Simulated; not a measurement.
# BaGe3 (AuCu3 type): equation of state

The task here is to estimate one member of a computed series from the others.

Method: DFT PBE, scalar-relativistic, plane waves, PAW.

1 further run of the same task is left out (it didn't finish).

## The system as given

The structure is cubic, space group Pm-3m (No. 221). Conventional cell: a = 4.635 Å, b = 4.635 Å, c = 4.635 Å, α = 90.00°, β = 90.00°, γ = 90.00°. Around Ba (site symmetry m-3m) lie 12 Ge at 3.28 Å. Ge (site symmetry 4/mmm) has 4 Ba at 3.28 Å and 8 Ge at 3.28 Å as nearest neighbours.

Coordinates:

```
CELL_PARAMETERS angstrom
4.63454 0.00000 0.00000
0.00000 4.63454 0.00000
0.00000 0.00000 4.63454
ATOMIC_POSITIONS crystal
Ba 0.00000 0.00000 0.00000
Ge 0.00000 0.50000 0.50000
Ge 0.50000 0.50000 0.00000
Ge 0.50000 0.00000 0.50000
```

An earlier run at PBE left this cell at 24.886 Å³/atom and 0.00 GPa (8×8×8 mesh).

Volume factors to run: 0.980, 1.020, 0.960, 1.040, 1.070, 1.100, 0.945.

The first run:

Contents of input.yaml:

```yaml
crystal:
  lattice:
    - [4.6034316247, 0.0, 0.0]
    - [0.0, 4.6034316247, 0.0]
    - [0.0, 0.0, 4.6034316247]
  atoms:
    - { symbol: Ba, position: [0.0, 0.0, 0.0] }
    - { symbol: Ge, position: [0.0, 0.5, 0.5] }
    - { symbol: Ge, position: [0.5, 0.5, 0.0] }
    - { symbol: Ge, position: [0.5, 0.0, 0.5] }
basis:
  ecutwfc: 420
  ecutrho_ratio: 4
kpoints:
  mp_grid: { grid: [8, 8, 8] }
hamiltonian:
  xc: pbe
scf:
  occupations: { method: gaussian, width: 0.05 }
output:
  forces: true
  stress: true
  eigenvalues: true
```

Launch:

```
$ dft run input.yaml --threads 2 --pin off --max-ram 2662MiB --backend cpu --events-out ev --progress --plain --runs-dir out
```

Steps of the session up to this table: Volume × 0.980; Volume × 1.020; At 0.960 of the relaxed volume; Scaling the volume by 1.040; Volume × 1.070; Scaling the volume by 1.100; Scaling the volume by 0.945.

One of the session's tables, all rows but one given; the rest of the session is left out.

It belongs to the step «Energy and pressure against volume». 

```
volume (Å³/atom)  energy (meV/atom)  pressure (GPa)
          23.517              12.10            2.99
          23.891               6.20            2.08
          24.389               1.48            0.98
          24.886               0.00            0.00
          25.384                  ?               ?
          25.882               5.42           -1.66
          26.628              15.62           -2.68
          27.375              30.16           -3.54
```

**Question.** Estimate the row for volume (Å³/atom) = 25.384.

Worked estimate for «energy (meV/atom)». A straight line through the neighbours (24.886, 0.00) and (25.882, 5.42) gives 0.00 + (5.42 − 0.00) × (25.384 − 24.886) / (25.882 − 24.886) = 2.71; a parabola fitted to 4 rows on both sides gives 1.48.

**Answer.** energy (meV/atom): 1.42; pressure (GPa): -0.88. In «energy (meV/atom)» the line misses by +1.29 and the parabola by +0.06.

Time and hardware: 8 of the runs behind this (PBE single point; inputs of 4 atoms) took 2.4 to 16 s of wall time each (median 2.8 s), on 2 threads of Arm Neoverse V2. The hosts were shared, and the program was a development build.
